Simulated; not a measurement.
# Structure relaxation of SrHg

Method: DFT PBE, scalar-relativistic, plane waves, PAW. Cutoff 420 eV, Γ-centred k mesh, Gaussian smearing, no spin polarisation in the final step.

SrHg was placed on the hexagonal BN structure type (P6_3/mmc, No. 194), with Sr in place of B, Hg in place of N, at a guessed volume.

```xyz
4
Lattice="3.9694 0.0000 0.0000 -1.9847 3.4376 0.0000 0.0000 0.0000 10.5595" Properties=species:S:1:pos:R:3 pbc="T T T"
Sr    0.0000    2.2917    2.6399
Sr    1.9847    1.1459    7.9196
Hg    0.0000    2.2917    7.9196
Hg    1.9847    1.1459    2.6399
```

Cell and atoms relax at zero pressure; the relaxation can't lower the symmetry of the start. After a coarse first stage the cell is made exact in the group found at 0.06 Å.

Formation energies are uncorrected and refer to the elements' standard structures at the same level.

Describe the relaxed structure.

It keeps P6_3/mmc (No. 194), but not the shape of the type it started on. Conventional cell: a = 5.625 Å, c = 6.736 Å. Sr has 5 Hg at 3.25–3.37 Å; around Hg lie 5 Sr at 3.25–3.37 Å.

```cif
data_structure
_symmetry_space_group_name_H-M 'P6_3/mmc'
_symmetry_Int_Tables_number 194
_cell_length_a 5.6253
_cell_length_b 5.6253
_cell_length_c 6.7363
_cell_angle_alpha 90.000
_cell_angle_beta 90.000
_cell_angle_gamma 120.000
_cell_volume 184.60
loop_
_atom_site_label
_atom_site_type_symbol
_atom_site_symmetry_multiplicity
_atom_site_Wyckoff_symbol
_atom_site_fract_x
_atom_site_fract_y
_atom_site_fract_z
_atom_site_occupancy
Sr1 Sr 2 c 0.33333 0.66667 0.25000 1
Hg1 Hg 2 d 0.33333 0.66667 0.75000 1
```

What are its volume, energy, density and gap?

The volume per atom is 46.15 Å³ and the density is 5.19 g/cm³. The energy over the elements is -0.21 eV/atom and the gap on the 12×12×8 mesh is 0 eV (a metal).

The final run used a 12×12×8 mesh on its 4-atom cell and 0.10 eV smearing. The k mesh leaves about 4 meV/atom of noise in metals. Spin–orbit coupling is left out. Symmetry constrained the relaxation, so the result can be a saddle point.

Cost: 4 runs of about 1.6 core-minutes in all, on Intel Xeon 6975P-C (Granite Rapids) (shared hosts).